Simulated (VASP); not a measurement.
# CdI2 in VASP: one cell, several levels of theory, part 2 of 2

VASP 6.6.1, plane waves, PAW.

## (4) PBEsol at this geometry

INCAR reads:

```
ENCUT = 520.000000
SIGMA = 0.010000
EDIFF = 1.00e-07
GGA = PS
PREC = Accurate
IBRION = -1
ISIF = 2
ISMEAR = 0
NBANDS = 20
NELM = 120
NSW = 0
LASPH = .TRUE.
LCHARG = .FALSE.
LWAVE = .FALSE.
LREAL = .FALSE.
```

KPOINTS reads:

```
KPOINTS created by Atomic Simulation Environment
0
Gamma
12 12 4
0 0 0
```

KPOINTS_OPT reads:

```
special points
8
Reciprocal
0.0000000000 0.0000000000 0.0000000000 1
0.5000000000 0.0000000000 0.0000000000 1
0.3333333333 0.3333333333 0.0000000000 1
0.0000000000 0.0000000000 0.5000000000 1
0.5000000000 0.0000000000 0.5000000000 1
0.3333333333 0.3333333333 0.5000000000 1
0.0000000000 0.0833333333 -0.2500000000 1
0.5000000000 0.0000000000 0.4000000000 1
```

POSCAR reads:

```
Cd I
 1.0000000000000000
     4.2470087314419436   -0.0000000000000000   -0.0000000000000000
    -2.1235043657209718    3.6780174515230462   -0.0000000000000000
    -0.0000000000000000   -0.0000000000000000    6.8950252109859944
 Cd  I
   1   2
Cartesian
  0.0000000000000000  0.0000000000000000 -0.0000000000000000
  0.0000000000000000  2.4520116343486968  1.7195742792296835
  2.1235043657209713  1.2260058171743484  5.1754509317563109
```

The run uses the recommended PBE PAW datasets (26 valence electrons a neutral cell).

The run is started by

```bash
mpirun -np 1 vasp_std
```

Standard output, without the iteration lines:

```text
POSCAR found type information on POSCAR CdI
 POSCAR found :  2 types and       3 ions
 -----------------------------------------------------------------------------
|                                                                             |
|                                                                             |
|     You enforced a specific xc type in the INCAR file but a different       |
|     I HOPE YOU KNOW WHAT YOU ARE DOING!                                     |
|                                                                             |
 -----------------------------------------------------------------------------

 LDA part: xc-table for (Slater+PW92), standard interpolation
 POSCAR, INCAR and KPOINTS ok, starting setup
 FFT: planning ... GRIDC
 FFT: planning ... GRID_SOFT
 FFT: planning ... GRID
 WAVECAR not read
 entering main loop
 Start KPOINTS_OPT (optional k-point list driver)
k-point batch [1-8\8]
```

OSZICAR:

```text
N       E                     dE             d eps       ncg     rms          rms(c)
DAV:   1     0.158145762656E+03    0.15815E+03   -0.11392E+04  2768   0.111E+03
DAV:   2     0.302428197547E+01   -0.15512E+03   -0.14965E+03  3256   0.245E+02
DAV:   3    -0.655471484889E+01   -0.95790E+01   -0.95442E+01  3256   0.607E+01
DAV:   4    -0.670909080186E+01   -0.15438E+00   -0.15435E+00  3652   0.748E+00
DAV:   5    -0.671055260817E+01   -0.14618E-02   -0.14618E-02  3356   0.732E-01    0.624E+00
DAV:   6    -0.640049070790E+01    0.31006E+00   -0.60544E-01  2948   0.832E+00    0.519E+00
DAV:   7    -0.637497577059E+01    0.25515E-01   -0.17099E-01  3136   0.256E+00    0.223E+00
DAV:   8    -0.637354446772E+01    0.14313E-02   -0.22484E-02  3060   0.162E+00    0.351E-01
DAV:   9    -0.637331447146E+01    0.23000E-03   -0.24628E-03  3140   0.536E-01    0.115E-01
DAV:  10    -0.637329849101E+01    0.15980E-04   -0.28757E-04  3136   0.169E-01    0.399E-02
DAV:  11    -0.637330411663E+01   -0.56256E-05   -0.27743E-05  3156   0.429E-02    0.199E-02
DAV:  12    -0.637330389123E+01    0.22541E-06   -0.19705E-06  3164   0.124E-02    0.135E-02
DAV:  13    -0.637330346720E+01    0.42403E-06   -0.29328E-06  3060   0.163E-02    0.186E-03
DAV:  14    -0.637330339340E+01    0.73797E-07   -0.26929E-07  3032   0.544E-03
   1 F= -.63733034E+01 E0= -.63733034E+01  d E =-.713359E-47
       N       E                     dE             ncg
DAV:   1     0.372038582795E+04   -0.37994E+04      320
DAV:   2     0.247777766809E+04   -0.12426E+04      360
DAV:   3     0.240371711917E+04   -0.74061E+02      380
DAV:   4     0.240251105741E+04   -0.12061E+01      436
DAV:   5     0.240250277509E+04   -0.82823E-02      364
DAV:   6     0.240250255945E+04   -0.21564E-03      444
DAV:   7     0.240250255466E+04   -0.47902E-05      364
DAV:   8     0.240250255447E+04   -0.19018E-06      308
DAV:   9     0.240250255446E+04   -0.89954E-08      264
```

OUTCAR, selected sections:

```text
k-points           NKPTS =     69   k-points in BZ     NKDIM =     69   number of bands    NBANDS=     20

   NELECT =      26.0000    total number of electrons

   dimension x,y,z NGX =    32 NGY =   32 NGZ =   54
   dimension x,y,z NGXF=    64 NGYF=   64 NGZF=  108

  energy-cutoff  :      520.00
  volume of cell :      107.70
      direct lattice vectors                 reciprocal lattice vectors
     4.247008731  0.000000000  0.000000000     0.235459841  0.135942802  0.000000000
    -2.123504366  3.678017452  0.000000000     0.000000000  0.271885605  0.000000000
     0.000000000  0.000000000  6.895025211     0.000000000  0.000000000  0.145032102

 k-points in reciprocal lattice and weights: KPOINTS created by Atomic Simulation Env
   0.00000000  0.00000000  0.00000000       0.002
   0.08333333 -0.00000000  0.00000000       0.010
   0.16666667 -0.00000000  0.00000000       0.010
   0.25000000 -0.00000000  0.00000000       0.010
   0.33333333  0.00000000  0.00000000       0.010
   0.41666667 -0.00000000  0.00000000       0.010
   0.50000000 -0.00000000  0.00000000       0.005
   0.08333333  0.08333333  0.00000000       0.010
[... 61 more k-points ...]

 E-fermi :   1.9590

 k-point     1 :       0.0000    0.0000    0.0000
  band No.  band energies     occupation
      1     -10.2893      2.00000
      2      -9.5923      2.00000
      3      -5.6933      2.00000
      4      -5.6933      2.00000
      5      -5.5791      2.00000
      6      -5.4933      2.00000
      7      -5.4933      2.00000
      8      -1.9329      2.00000
      9       1.5499      2.00000
     10       1.5499      2.00000
     11       1.6962      2.00000
     12       1.7003      2.00000
     13       1.7003      2.00000
     14       4.1932      0.00000
     15       6.1865      0.00000
     16       8.1114      0.00000
     17       8.1114      0.00000
     18      10.1086      0.00000
     19      10.7604      0.00000
     20      10.9521      0.00000

 k-point     2 :       0.0833   -0.0000    0.0000
  band No.  band energies     occupation
      1     -10.2547      2.00000
      2      -9.5866      2.00000
      3      -5.6876      2.00000
      4      -5.6766      2.00000
      5      -5.5716      2.00000
      6      -5.4953      2.00000
      7      -5.4925      2.00000
      8      -1.8988      2.00000
      9       1.1165      2.00000
     10       1.3780      2.00000
     11       1.4851      2.00000
     12       1.7498      2.00000
     13       1.7805      2.00000
     14       4.5163      0.00000
     15       6.4764      0.00000
     16       7.7648      0.00000
     17       8.2100      0.00000
     18      10.2616      0.00000
     19      10.3953      0.00000
     20      10.6354      0.00000

 k-point     3 :       0.1667   -0.0000    0.0000
  band No.  band energies     occupation
      1     -10.1563      2.00000
      2      -9.5719      2.00000
      3      -5.6742      2.00000
      4      -5.6327      2.00000
      5      -5.5497      2.00000
      6      -5.4991      2.00000
      7      -5.4882      2.00000
      8      -1.8088      2.00000
      9       0.3717      2.00000
     10       0.9783      2.00000
     11       1.0948      2.00000
     12       1.7284      2.00000
     13       1.8230      2.00000
     14       5.0320      0.00000
     15       6.8508      0.00000
     16       7.5737      0.00000
     17       8.4103      0.00000
     18       9.4535      0.00000
     19       9.9249      0.00000
     20      10.8662      0.00000

 k-point     4 :       0.2500   -0.0000    0.0000
  band No.  band energies     occupation
      1     -10.0115      2.00000
      2      -9.5547      2.00000
      3      -5.6614      2.00000
      4      -5.5897      2.00000
      5      -5.5137      2.00000
      6      -5.4898      2.00000
      7      -5.4759      2.00000
      8      -1.7190      2.00000
      9      -0.2961      2.00000
     10       0.3960      2.00000
     11       0.8020      2.00000
     12       1.6497      2.00000
     13       1.8073      2.00000
     14       5.0920      0.00000
     15       6.8248      0.00000
     16       8.0766      0.00000
     17       8.4990      0.00000
     18       8.8876      0.00000
     19       9.7464      0.00000
     20      10.7726      0.00000

[... the tables of k-points 5 to 69 left out ...]

  Total       -0.3490063     -0.3490063     -0.3118101      0.0000000      0.0000000      0.0000000
  in kB       -5.1917181     -5.1917181     -4.6383975      0.0000000      0.0000000      0.0000000
  external PRESSURE =      -5.0072779 kB  Pullay stress =       0.0000000 kB

 POSITION                                       TOTAL-FORCE (eV/Angst)
 -----------------------------------------------------------------------------------
      0.00000      0.00000      0.00000         0.000000      0.000000      0.000000
      0.00000      2.45201      1.71957        -0.000000     -0.000000     -0.122367
      2.12350      1.22601      5.17545         0.000000      0.000000      0.122367
 -----------------------------------------------------------------------------------
    total drift:                               -0.000000      0.000000     -0.000000

  FREE ENERGIE OF THE ION-ELECTRON SYSTEM (eV)
  ---------------------------------------------------
  free  energy   TOTEN  =        -6.3733033934 eV

  energy  without entropy=       -6.3733033934  energy(sigma->0) =       -6.37330339
```

Hardware: 1 MPI rank of Intel Xeon Platinum 8488C, shared host.

The levels at the points of KPOINTS_OPT are read from vasprun.xml.

Levels at the named points, in eV from the top of band v (v: the last filled band by count, c: the next):

| point | v−1 | v | c | c+1 |
| --- | --- | --- | --- | --- |
| Γ | -0.16 | -0.16 | 2.33 | 4.33 |
| M | -0.73 | -0.14 | 2.57 | 4.86 |
| K | -1.11 | -1.11 | 2.60 | 6.89 |
| A | -0.02 | -0.02 | 3.49 | 4.36 |
| L | -0.52 | -0.46 | 2.28 | 4.80 |
| H | -0.29 | -0.29 | 3.37 | 5.39 |

Gap with PBEsol: 2.27 eV, valence top at (0.00, 0.08, -0.25), conduction bottom at (0.50, 0.00, 0.40). Least direct gap: 2.49 eV. The pressure is -0.50 GPa, and the largest force is 0.122 eV/Å, on atom 2 (I).

## (5) What came out

The summary covers parts 1 to 2.

```
 level  gap (eV)  pressure (GPa)  largest force (eV/Å)  unnamed: gap (eV)  unnamed: pressure (GPa)  unnamed: force (eV/Å)
   PBE      2.35            1.71                 0.090              2.36                    1.59                 0.069
   LDA      2.18           -1.89                 0.244              2.17                   -2.06                 0.276
PBEsol      2.27           -0.50                 0.122              2.28                   -0.64                 0.147
```

**Reading.** The gap spans 2.18 eV (LDA) to 2.35 eV (PBE). Spin-orbit coupling is left out, though the cell holds I (Z = 53); in an element this heavy it can shift bands and gaps by tenths of an eV. At this one volume the pressure spans -1.9 GPa (LDA) to 1.7 GPa (PBE): PBE wants the largest cell and LDA the smallest. Forces up to 0.24 eV/Å (LDA) show atoms off their equilibrium places at that level; the least is 0.090 eV/Å (PBE). The two programs agree on the gap within 0.02 eV, far less than the spread between functionals. The two codes have different PAW datasets and cutoffs. VASP's cell holds 26 valence electrons and the unnamed code's 54. LDA means the Perdew–Zunger form in VASP and the Perdew–Wang form in the unnamed code.

Wall-clock times with 3 atoms in the input: LDA single point, 2.3 min; PBEsol single point, 2.4 min; PBE single point, 2.4 min. They ran on one MPI rank of Intel Xeon Platinum 8488C. Each time covers all that its run computed. The machines were shared with other jobs, which can slow a run.
